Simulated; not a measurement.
Isolated molecules relaxed with PBE0-D4/def2-TZVP; ΔE leaves out vibrations. CBS: MP2 limit from def2 TZ/QZ plus the TZ coupled-cluster correction, frozen cores. Functionals use def2-TZVPP. B3LYP here is the variant with VWN-RPA as its local correlation; programs differ in this. HSE06 is defined as in plane-wave codes. For Br outer-core shells are correlated without core-valence functions, which leaves a few kJ/mol of doubt a bond. Scalar relativity is left out up to krypton. One conformer a species, not always the lowest.

Reaction (ligand exchange at a Cu–Br bond): `[Cu][Br]` + `CC(C)(C)O` → `CC(C)(C)[O][Cu]` + HBr

`[Cu][Br]`:

```xyz
2

Cu   -0.809    0.636   -0.399
Br    0.809   -0.636    0.399
```

`CC(C)(C)O`:

```xyz
15

C    -0.534   -0.969    0.923
C    -0.162    0.013   -0.180
C    -0.353    1.444    0.287
C     1.270   -0.217   -0.645
O    -1.055   -0.142   -1.282
H    -1.572   -0.819    1.226
H    -0.423   -2.001    0.575
H     0.107   -0.843    1.799
H    -1.389    1.607    0.587
H    -0.116    2.139   -0.521
H     0.296    1.663    1.138
H     1.981   -0.062    0.170
H     1.517    0.469   -1.457
H     1.399   -1.241   -1.009
H    -0.968   -1.041   -1.612
```

`CC(C)(C)[O][Cu]`:

Cartesian coordinates in Å:
```
C -0.925 0.987 0.451
C 0.104 0.069 -0.205
C 1.468 0.272 0.456
C -0.329 -1.386 -0.051
O 0.276 0.398 -1.553
Cu -1.124 0.283 -2.676
H -0.633 2.031 0.312
H -1.031 0.792 1.522
H -1.905 0.841 -0.019
H 2.209 -0.372 -0.022
H 1.434 0.038 1.523
H 1.788 1.309 0.333
H 0.388 -2.042 -0.549
H -0.409 -1.686 0.998
H -1.310 -1.533 -0.521
```

HBr:

```xyz
2

Br   -0.701    0.105   -0.039
H     0.701   -0.105    0.039
```

```tsv
level	ΔE (kJ/mol)	difference from CCSD(T)/CBS
LDA (SPW92)	129.8	-28.8
PBE-D4	132.0	-26.6
revPBE-D4	126.8	-31.8
BLYP-D4	121.6	-37.0
r2SCAN-D4	141.7	-16.9
B97M-V	137.2	-21.4
PBE0-D4	160.0	1.4
B3LYP-D4	146.8	-11.8
r2SCANh-D4	152.0	-6.6
r2SCAN0-D4	166.0	7.4
HSE06-D4	160.5	1.9
BHLYP-D4	174.8	16.2
CAM-B3LYP-D4	153.7	-4.9
ωB97X-V	159.7	1.1
ωB97M-V	160.8	2.2
B2PLYP	151.9	-6.7
PBE-QIDH	168.4	9.8
PBE	137.8	-20.8
revPBE	141.6	-17.0
BLYP	133.8	-24.8
PBE0	165.2	6.6
r2SCAN0	168.0	9.4
BHLYP	181.6	23.0
CAM-B3LYP	159.1	0.5
LC-ωPBE	162.6	4.0
HF/def2-SVP	204.3	45.7
MP2/def2-SVP	150.5	-8.1
CCSD/def2-SVP	154.1	-4.5
CCSD(T)/def2-SVP	147.3	-11.3
HF/def2-TZVPP	212.7	54.1
MP2/def2-TZVPP	150.8	-7.8
SCS-MP2/def2-TZVPP	154.0	-4.6
CCSD/def2-TZVPP	161.5	2.9
CCSD(T)/def2-TZVPP	151.7	-6.9
HF/def2-QZVPP	211.9	53.3
MP2/def2-QZVPP	154.4	-4.2
SCS-MP2/def2-QZVPP	157.5	-1.1
HF/CBS(def2)	211.8	53.2
MP2/CBS(def2)	157.6	-1.0
CCSD/CBS(def2)	168.4	9.8
CCSD(T)/CBS	158.6	0
```

Largest T1 diagnostic among the species: 0.029, so the coupled-cluster value is less sure than usual.

From r2SCAN to r2SCAN0 (25 % exact exchange), in def2-TZVPP and without D4, ΔE moves by +24.6 kJ/mol. At CCSD(T), def2-SVP lies −11.3 kJ/mol from the extrapolated value and def2-TZVPP −6.9 kJ/mol. The D4 term adds −9.2 kJ/mol with B3LYP and −5.1 kJ/mol with PBE0; it sums over pairs of atoms, weighted by their polarisabilities, and B3LYP, whose exchange is more repulsive, gets the larger term.

CCSD(T)/CBS has its own doubt, a few kJ/mol and more with outer-core shells, so smaller differences from it don't rank the levels.

Wall times of runs on species here (2 to 15 atoms): revPBE-D4/def2-TZVPP single point (4 runs), 0.59 to 3.5 s each on 2 to 4 threads, plus one NVIDIA H100 GPU for one of the runs; LC-wPBE/def2-TZVPP single point (4 runs), 0.55 to 4.5 s each on 2 to 4 threads, plus one NVIDIA H100 GPU for one of the runs; r2SCAN0-D4/def2-TZVPP single point (4 runs), 0.9 to 8 s each on 2 to 4 threads, plus one NVIDIA H100 GPU for one of the runs; CAM-B3LYP-D4/def2-TZVPP single point (4 runs), 0.53 to 6.5 s each on 2 to 4 threads, plus one NVIDIA H100 GPU for one of the runs; wB97M-V/def2-TZVPP single point (4 runs), 1.5 to 19 s each on 2 to 4 threads, plus one NVIDIA H100 GPU for one of the runs; CCSD(T)/def2-TZVPP single point (2 runs), 0.89 s to 17 min each on 2 to 4 threads. They ran on AMD EPYC 7R13 or Arm Neoverse V1. The hosts and some GPUs were shared, so the times are rough. The program was a development build.
